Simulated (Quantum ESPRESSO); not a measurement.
# CdS (Hawleyite): zone-centre phonons, part 3 of 4

Which modes does CdS (Hawleyite) have at the zone centre?

Quantum ESPRESSO 7.5; DFT LDA, scalar-relativistic, plane waves, JTH PAW pseudopotentials.

So far. Step 6 (Modes with the sum rule): The rule moves no optical mode by more than 0.1 cm⁻¹. Step 7 (Modes along a direction of q (1 0 0)): The field moves one mode, from 244 to 292 cm⁻¹; the others stay.

**9. Linear response at Γ, volume × 0.94**

It starts from a fresh copy of the ground state of step 8.

ph.in

```
phonons
&INPUTPH
  prefix = 'x'
  outdir = './tmp'
  fildyn = 's.dyn'
  tr2_ph = 1.0d-18
  epsil  = .true.
/
0.000000000000 0.000000000000 0.000000000000
```

Launch:

```console
$ OMP_NUM_THREADS=1 mpirun -n 4 ph.x -nk 4 -in ph.in > ph.out
```

Output:

```text
[banners, grids, parts of the stress and lines that vanish by symmetry left out]
[banner, memory and clock lines left out]
Program PHONON v.7.5

     ./tmp/x.save/

     file Cd.upf: wavefunction(s)  0S 5P 0P 4D 0D renormalized
     file S.upf: wavefunction(s)  3S 0S 3P 0P renormalized

     IMPORTANT: XC functional enforced from input :
     Exchange-correlation= PW
                           (   1   4   0   0   0   0   0)
     Any further DFT definition will be discarded
     Please, verify this is what you really want

     G-vector sticks info

     negative rho (up, down):  5.276E-02 0.000E+00
     Reading collected, re-writing distributed wavefunctions in ./tmp/

     Number and degeneracy of irreps per q-point
       N         xq(1)         xq(2)         xq(3)   N irreps
       1   0.000000000   0.000000000   0.000000000       2
        3   3

     Calculation of q =    0.0000000   0.0000000   0.0000000

     phonons

     bravais-lattice index     =            0
     lattice parameter (alat)  =       7.5353  a.u.
     unit-cell volume          =     302.5464 (a.u.)^3
     number of atoms/cell      =            2
     number of atomic types    =            2
     kinetic-energy cut-off    =      50.0000  Ry
     charge density cut-off    =     400.0000  Ry
     convergence threshold     =      1.0E-18
     beta                      =       0.7000
     number of iterations used =            4
     Exchange-correlation= PW
                           (   1   4   0   0   0   0   0)

     celldm(1)=    7.53533  celldm(2)=    0.00000  celldm(3)=    0.00000
     celldm(4)=    0.00000  celldm(5)=    0.00000  celldm(6)=    0.00000

     crystal axes: (cart. coord. in units of alat)
               a(1) = ( -0.7071  0.0000  0.7071 )
               a(2) = (  0.0000  0.7071  0.7071 )
               a(3) = ( -0.7071  0.7071  0.0000 )

     reciprocal axes: (cart. coord. in units 2 pi/alat)
               b(1) = ( -0.7071 -0.7071  0.7071 )
               b(2) = (  0.7071  0.7071  0.7071 )
               b(3) = ( -0.7071  0.7071 -0.7071 )

     Atoms inside the unit cell:

     Cartesian axes

     site n.  atom      mass           positions (alat units)
        1  Cd    112.4140   tau(    1) = (    0.00000    0.00000    0.00000  )
        2  S      32.0600   tau(    2) = (   -0.35355    0.35355    0.35355  )

     Computing dynamical matrix for
                    q = (   0.0000000   0.0000000   0.0000000 )

     25 Sym.Ops. (with q -> -q+G )

     G cutoff =  575.3140  (  40821 G-vectors)     FFT grid: ( 48, 48, 48)
     G cutoff =  287.6570  (  14331 G-vectors)  smooth grid: ( 36, 36, 36)
     number of k points=    29
                       cart. coord. in units 2pi/alat
        k(    1) = (   0.0000000   0.0000000   0.0000000), wk =   0.0039062
        k(    2) = (  -0.0883883   0.0883883  -0.0883883), wk =   0.0312500
        k(    3) = (  -0.1767767   0.1767767  -0.1767767), wk =   0.0312500
        [... further k-points left out ...]

     PseudoPot. # 1 for Cd read from file:
     ./pseudo/Cd.upf
     Pseudo is Projector augmented-wave + core cor, Zval = 12.0
     Shape of augmentation charge: BESSEL
     Using radial grid of 1087 points,  6 beta functions with:
                l(1) =   0
                l(2) =   0
                l(3) =   1
                l(4) =   1
                l(5) =   2
                l(6) =   2
     Q(r) pseudized with 0 coefficients

     PseudoPot. # 2 for S  read from file:
     ./pseudo/S.upf
     Pseudo is Projector augmented-wave + core cor, Zval =  6.0
     Shape of augmentation charge: SINC**2
     Using radial grid of  999 points,  4 beta functions with:
                l(1) =   0
                l(2) =   0
                l(3) =   1
                l(4) =   1
     Q(r) pseudized with 0 coefficients

     Mode symmetry, T_d (-43m)  point group:

     Electric field:
     Dielectric constant
     Born effective charges as d Force / d E

     Atomic displacements:
     There are    2 irreducible representations

     Representation     1      3 modes -  To be done

     Representation     2      3 modes -  To be done

     Alpha used in Ewald sum =   2.8000

     negative rho (up, down):  5.276E-02 0.000E+00

     Electric Fields Calculation

      iter #   1   av.it.:   7.6
      thresh= 1.000E-02 alpha_mix =  0.700 |ddv_scf|^2 =  1.195E-07

      iter #   2   av.it.:  15.5
      thresh= 3.456E-05 alpha_mix =  0.700 |ddv_scf|^2 =  1.457E-08

      iter #   3   av.it.:  15.2
      thresh= 1.207E-05 alpha_mix =  0.700 |ddv_scf|^2 =  1.785E-10

      iter #   4   av.it.:  15.3
      thresh= 1.336E-06 alpha_mix =  0.700 |ddv_scf|^2 =  4.516E-12

      iter #   5   av.it.:  15.3
      thresh= 2.125E-07 alpha_mix =  0.700 |ddv_scf|^2 =  1.769E-13

      iter #   6   av.it.:  15.1
      thresh= 4.206E-08 alpha_mix =  0.700 |ddv_scf|^2 =  5.553E-16

      iter #   7   av.it.:  15.5
      thresh= 2.357E-09 alpha_mix =  0.700 |ddv_scf|^2 =  2.385E-17

      iter #   8   av.it.:  15.9
      thresh= 4.884E-10 alpha_mix =  0.700 |ddv_scf|^2 =  5.949E-20

     End of electric fields calculation

          Dielectric constant in cartesian axis

          (       7.257022884       0.000000000       0.000000000 )
          (       0.000000000       7.257022884      -0.000000000 )
          (       0.000000000       0.000000000       7.257022884 )

          Effective charges (d Force / dE) in cartesian axis without acoustic sum rule applied (asr)

           atom    1  Cd    Mean Z*:        2.09336
      Ex  (        2.09336       -0.00000       -0.00000 )
      Ey  (       -0.00000        2.09336        0.00000 )
      Ez  (       -0.00000        0.00000        2.09336 )
           atom    2  S     Mean Z*:       -2.11634
      Ex  (       -2.11634       -0.00000        0.00000 )
      Ey  (       -0.00000       -2.11634       -0.00000 )
      Ez  (        0.00000       -0.00000       -2.11634 )

          Effective charges Sum: Mean:       -0.02297
             -0.02297       -0.00000        0.00000
             -0.00000       -0.02297        0.00000
             -0.00000        0.00000       -0.02297

          Effective charges (d Force / dE) in cartesian axis with asr applied:
           atom    1  Cd    Mean Z*:        2.10485
      E*x (        2.10485       -0.00000       -0.00000 )
      E*y (       -0.00000        2.10485        0.00000 )
      E*z (       -0.00000        0.00000        2.10485 )
           atom    2  S     Mean Z*:       -2.10485
      E*x (       -2.10485        0.00000        0.00000 )
      E*y (        0.00000       -2.10485       -0.00000 )
      E*z (        0.00000       -0.00000       -2.10485 )

     Representation #   1 modes #   1   2   3

     Self-consistent Calculation

      iter #   1   av.it.:   6.9
      thresh= 1.000E-02 alpha_mix =  0.700 |ddv_scf|^2 =  9.656E-08

      iter #   2   av.it.:  16.1
      thresh= 3.107E-05 alpha_mix =  0.700 |ddv_scf|^2 =  1.269E-08

      iter #   3   av.it.:  15.8
      thresh= 1.127E-05 alpha_mix =  0.700 |ddv_scf|^2 =  1.320E-10

      iter #   4   av.it.:  15.3
      thresh= 1.149E-06 alpha_mix =  0.700 |ddv_scf|^2 =  5.334E-13

      iter #   5   av.it.:  16.2
      thresh= 7.303E-08 alpha_mix =  0.700 |ddv_scf|^2 =  1.177E-14

      iter #   6   av.it.:  16.0
      thresh= 1.085E-08 alpha_mix =  0.700 |ddv_scf|^2 =  3.255E-16

[...]
End of self-consistent calculation

     Convergence has been achieved

     Representation #   2 modes #   4   5   6

     Self-consistent Calculation

[...]
iter #   2   av.it.:  16.0
      thresh= 8.820E-05 alpha_mix =  0.700 |ddv_scf|^2 =  3.257E-08

      iter #   3   av.it.:  16.2
      thresh= 1.805E-05 alpha_mix =  0.700 |ddv_scf|^2 =  3.957E-10

      iter #   4   av.it.:  16.1
      thresh= 1.989E-06 alpha_mix =  0.700 |ddv_scf|^2 =  5.477E-12

      iter #   5   av.it.:  16.5
      thresh= 2.340E-07 alpha_mix =  0.700 |ddv_scf|^2 =  7.770E-14

      iter #   6   av.it.:  16.5
      thresh= 2.787E-08 alpha_mix =  0.700 |ddv_scf|^2 =  1.134E-15

      iter #   7   av.it.:  15.7
      thresh= 3.368E-09 alpha_mix =  0.700 |ddv_scf|^2 =  2.613E-17

      iter #   8   av.it.:  16.3
      thresh= 5.112E-10 alpha_mix =  0.700 |ddv_scf|^2 =  1.605E-19

     End of self-consistent calculation

     Convergence has been achieved

     Number of q in the star =    1
     List of q in the star:
          1   0.000000000   0.000000000   0.000000000

          Dielectric constant in cartesian axis

          (       7.257022884       0.000000000       0.000000000 )
          (       0.000000000       7.257022884      -0.000000000 )
          (       0.000000000       0.000000000       7.257022884 )

          Effective charges (d Force / dE) in cartesian axis without acoustic sum rule applied (asr)

           atom    1  Cd    Mean Z*:        2.09336
      Ex  (        2.09336       -0.00000       -0.00000 )
      Ey  (       -0.00000        2.09336        0.00000 )
      Ez  (       -0.00000        0.00000        2.09336 )
           atom    2  S     Mean Z*:       -2.11634
      Ex  (       -2.11634       -0.00000        0.00000 )
      Ey  (       -0.00000       -2.11634       -0.00000 )
      Ez  (        0.00000       -0.00000       -2.11634 )

          Effective charges Sum: Mean:       -0.02297
             -0.02297       -0.00000        0.00000
             -0.00000       -0.02297        0.00000
             -0.00000        0.00000       -0.02297

          Effective charges (d Force / dE) in cartesian axis with asr applied:
           atom    1  Cd    Mean Z*:        2.10485
      E*x (        2.10485       -0.00000       -0.00000 )
      E*y (       -0.00000        2.10485        0.00000 )
      E*z (       -0.00000        0.00000        2.10485 )
           atom    2  S     Mean Z*:       -2.10485
      E*x (       -2.10485        0.00000        0.00000 )
      E*y (        0.00000       -2.10485       -0.00000 )
      E*z (        0.00000       -0.00000       -2.10485 )

     Diagonalizing the dynamical matrix

     q = (    0.000000000   0.000000000   0.000000000 )

 **************************************************************************
     freq (    1) =       0.041606 [THz] =       1.387840 [cm-1]
     freq (    2) =       0.041606 [THz] =       1.387840 [cm-1]
     freq (    3) =       0.041606 [THz] =       1.387840 [cm-1]
     freq (    4) =       8.147010 [THz] =     271.754986 [cm-1]
     freq (    5) =       8.147010 [THz] =     271.754986 [cm-1]
     freq (    6) =       8.147010 [THz] =     271.754986 [cm-1]
 **************************************************************************

     Mode symmetry, T_d (-43m)  point group:

     freq (   1-   3) =          1.4  [cm-1]   --> T_2  G_15 P_4   I+R
     freq (   4-   6) =        271.8  [cm-1]   --> T_2  G_15 P_4   I+R
```

It took 74 s on 4 MPI ranks of Intel Xeon Platinum 8488C (Sapphire Rapids), shared host; 4.9 min of CPU time.

Read from the output:

```
miss of the charge sum rule                                       : 0.02298 e
largest acoustic frequency at the zone centre before the sum rule : 1.39 cm⁻¹
highest optical zone-centre mode (no LO-TO term)                  : 271.8 cm⁻¹
lowest optical zone-centre mode                                   : 271.8 cm⁻¹
mean high-frequency dielectric constant                           : 7.257
largest Born charge in size (third of the trace)                  : 2.116 e
```

Born charge (rows field, columns displacement), before the sum rule (e), principal values of the symmetric part by kind of site:

| atom | atoms with these values | low | middle | high | mean |
| --- | --- | --- | --- | --- | --- |
| Cd1 | 1 | 2.09 | 2.09 | 2.09 | 2.09 |
| S2 | 1 | -2.12 | -2.12 | -2.12 | -2.12 |

In full for S2:

```
-2.12  0.00  0.00
 0.00 -2.12  0.00
 0.00  0.00 -2.12
```

High-frequency dielectric tensor:

```
7.26 0.00 0.00
0.00 7.26 0.00
0.00 0.00 7.26
```

The highest optical mode without the LO-TO term lies at 271.8 cm⁻¹.

**10. Ground state, volume × 0.97**

scf.in

```
&CONTROL
  calculation = 'scf'
  prefix      = 'x'
  outdir      = './tmp'
  pseudo_dir  = './pseudo'
  tprnfor     = .true.
  tstress     = .true.
/
&SYSTEM
  ibrav       = 0
  nat         = 2
  ntyp        = 2
  ecutwfc     = 50.0
  ecutrho     = 400.0
  occupations = 'fixed'
  nbnd        = 11
/
&ELECTRONS
  conv_thr         = 1.0d-12
  mixing_beta      = 0.7
  electron_maxstep = 100
/
ATOMIC_SPECIES
 Cd    112.4140  Cd.upf
 S      32.0600  S.upf
CELL_PARAMETERS angstrom
    -2.849288571    0.000000000    2.849288571
     0.000000000    2.849288571    2.849288571
    -2.849288571    2.849288571    0.000000000
ATOMIC_POSITIONS crystal
 Cd     0.000000000   0.000000000   0.000000000
 S      0.250000000   0.250000000   0.250000000
K_POINTS automatic
 8 8 8 0 0 0
```

Launch:

```console
$ OMP_NUM_THREADS=1 mpirun -n 4 pw.x -nk 4 -in scf.in > scf.out
```

Output:

```text
[banners, grids, parts of the stress and lines that vanish by symmetry left out]
[banner, memory and clock lines left out]
Program PWSCF v.7.5

[...]
kinetic-energy cutoff     =      50.0000  Ry
     charge density cutoff     =     400.0000  Ry
     scf convergence threshold =      1.0E-12
[...]
Exchange-correlation= SLA PW NOGX NOGC
                           (   1   4   0   0   0   0   0)
[...]
24 Sym. Ops. (no inversion) found
[...]
number of k points=    29
[...]
c_bands:  3 eigenvalues not converged
     c_bands:  4 eigenvalues not converged
     c_bands:  3 eigenvalues not converged
     c_bands:  3 eigenvalues not converged
[...]
End of self-consistent calculation
[...]
highest occupied, lowest unoccupied level (ev):     6.6440    7.6298
!    total energy              =    -435.65717260 Ry
[...]
convergence has been achieved in  11 iterations
[...]
atom    1 type  1   force =     0.00000000    0.00000000   -0.00000000
     atom    2 type  2   force =    -0.00000000   -0.00000000    0.00000000
     Total force =     0.000000     Total SCF correction =     0.000000
[...]
total   stress  (Ry/bohr**3)                   (kbar)     P=       20.83
[...]
XML data file, charge density, pseudopotentials, collected wavefunctions
```

The job ended after 8.5 s (4 MPI ranks).

This step gave:

```
volume per atom   : 23.13 Å³
pressure          : 2.083 GPa
gap on the k-mesh : 0.9858 eV
```

**11. Linear response at Γ, volume × 0.97**

It starts from a fresh copy of the ground state of step 10.

ph.in is that of step 9.

Launch:

```console
$ OMP_NUM_THREADS=1 mpirun -n 4 ph.x -nk 4 -in ph.in > ph.out
```

Output:

```text
[banners, grids, parts of the stress and lines that vanish by symmetry left out]
[banner, memory and clock lines left out]
Program PHONON v.7.5

[...]
Exchange-correlation= PW
                           (   1   4   0   0   0   0   0)
[...]
kinetic-energy cut-off    =      50.0000  Ry
     charge density cut-off    =     400.0000  Ry
     convergence threshold     =      1.0E-18
[...]
Exchange-correlation= PW
                           (   1   4   0   0   0   0   0)
[...]
q = (   0.0000000   0.0000000   0.0000000 )
     25 Sym.Ops. (with q -> -q+G )
     G cutoff =  587.4905  (  42087 G-vectors)     FFT grid: ( 50, 50, 50)
     G cutoff =  293.7453  (  15009 G-vectors)  smooth grid: ( 36, 36, 36)
     number of k points=    29
[...]
Mode symmetry, T_d (-43m)  point group:
[...]
Dielectric constant
[...]
End of electric fields calculation
          Dielectric constant in cartesian axis
[...]
Ey  (        0.00000        2.13401       -0.00000 )
      Ez  (        0.00000        0.00000        2.13401 )
           atom    2  S     Mean Z*:       -2.15800
      Ex  (       -2.15800        0.00000        0.00000 )
      Ey  (        0.00000       -2.15800       -0.00000 )
      Ez  (        0.00000       -0.00000       -2.15800 )
          Effective charges Sum: Mean:       -0.02400
[...]
Effective charges (d Force / dE) in cartesian axis with asr applied:
           atom    1  Cd    Mean Z*:        2.14601
[...]
atom    2  S     Mean Z*:       -2.14601
[...]
q = (    0.000000000   0.000000000   0.000000000 )
[...]
freq (    1) =      -0.022040 [THz] =      -0.735183 [cm-1]
     freq (    2) =      -0.022040 [THz] =      -0.735183 [cm-1]
     freq (    3) =      -0.022040 [THz] =      -0.735183 [cm-1]
     freq (    4) =       7.716181 [THz] =     257.384086 [cm-1]
     freq (    5) =       7.716181 [THz] =     257.384086 [cm-1]
     freq (    6) =       7.716181 [THz] =     257.384086 [cm-1]
[...]
Mode symmetry, T_d (-43m)  point group:
     freq (   1-   3) =         -0.7  [cm-1]   --> T_2  G_15 P_4   I+R
     freq (   4-   6) =        257.4  [cm-1]   --> T_2  G_15 P_4   I+R
```

Wall time 84 s (4 MPI ranks); 5.5 min of CPU time.

Numbers from this step:

| Property | Result |
| --- | --- |
| miss of the charge sum rule | 0.02399 e |
| largest acoustic frequency at the zone centre before the sum rule | -0.74 cm⁻¹ |
| highest optical zone-centre mode (no LO-TO term) | 257.4 cm⁻¹ |
| lowest optical zone-centre mode | 257.4 cm⁻¹ |
| mean high-frequency dielectric constant | 7.418 |
| largest Born charge in size (third of the trace) | 2.158 e |

Born charge (rows field, columns displacement), before the sum rule (e), principal values of the symmetric part by kind of site:

```csv
atom,atoms with these values,low,middle,high,mean
Cd1,1,2.13,2.13,2.13,2.13
S2,1,-2.16,-2.16,-2.16,-2.16
```

In full for S2:

```
-2.16  0.00  0.00
 0.00 -2.16  0.00
 0.00  0.00 -2.16
```

The highest optical mode without the LO-TO term lies at 257.4 cm⁻¹, -14.4 from the run before.

**12. Ground state, volume × 1.03**

Changes to scf.in since step 10:

```diff
@@ -26,5 +26,5 @@
 CELL_PARAMETERS angstrom
-    -2.849288571    0.000000000    2.849288571
-     0.000000000    2.849288571    2.849288571
-    -2.849288571    2.849288571    0.000000000
+    -2.906865468    0.000000000    2.906865468
+     0.000000000    2.906865468    2.906865468
+    -2.906865468    2.906865468    0.000000000
 ATOMIC_POSITIONS crystal
```

Launch:

```console
$ OMP_NUM_THREADS=1 mpirun -n 4 pw.x -nk 4 -in scf.in > scf.out
```

Output:

```text
[banners, grids, parts of the stress and lines that vanish by symmetry left out]
[banner, memory and clock lines left out]
Program PWSCF v.7.5

[...]
kinetic-energy cutoff     =      50.0000  Ry
     charge density cutoff     =     400.0000  Ry
     scf convergence threshold =      1.0E-12
[...]
Exchange-correlation= SLA PW NOGX NOGC
                           (   1   4   0   0   0   0   0)
[...]
24 Sym. Ops. (no inversion) found
[...]
number of k points=    29
[...]
c_bands:  1 eigenvalues not converged
     c_bands:  3 eigenvalues not converged
     c_bands:  2 eigenvalues not converged
     c_bands:  1 eigenvalues not converged
     c_bands:  4 eigenvalues not converged
[...]
c_bands:  1 eigenvalues not converged
[...]
End of self-consistent calculation
[...]
highest occupied, lowest unoccupied level (ev):     5.8056    6.6702
!    total energy              =    -435.65731685 Ry
[...]
convergence has been achieved in  11 iterations
[...]
atom    1 type  1   force =     0.00000000    0.00000000    0.00000000
     atom    2 type  2   force =     0.00000000    0.00000000    0.00000000
     Total force =     0.000000     Total SCF correction =     0.000000
[...]
total   stress  (Ry/bohr**3)                   (kbar)     P=      -20.23
[...]
XML data file, charge density, pseudopotentials, collected wavefunctions
```

Elapsed: 7.7 s, on 4 MPI ranks; 30 s of CPU time.

Numbers from this step:

- volume per atom: 24.56 Å³
- pressure: -2.023 GPa
- gap on the k-mesh: 0.8646 eV

(Part 3 of 4 ends here.)

[Host names and launcher messages were left out of these logs when they were recorded.]

[Logs are printed without paths, hosts, clocks, repeated set-up lines and the standing remarks that a program may print on its own settings, such as how far it seeks lower states.]

[Hosts, paths, dates, database ids (printed as entryN), source tags and the programs' standing remarks are cut or masked in the printed files.]
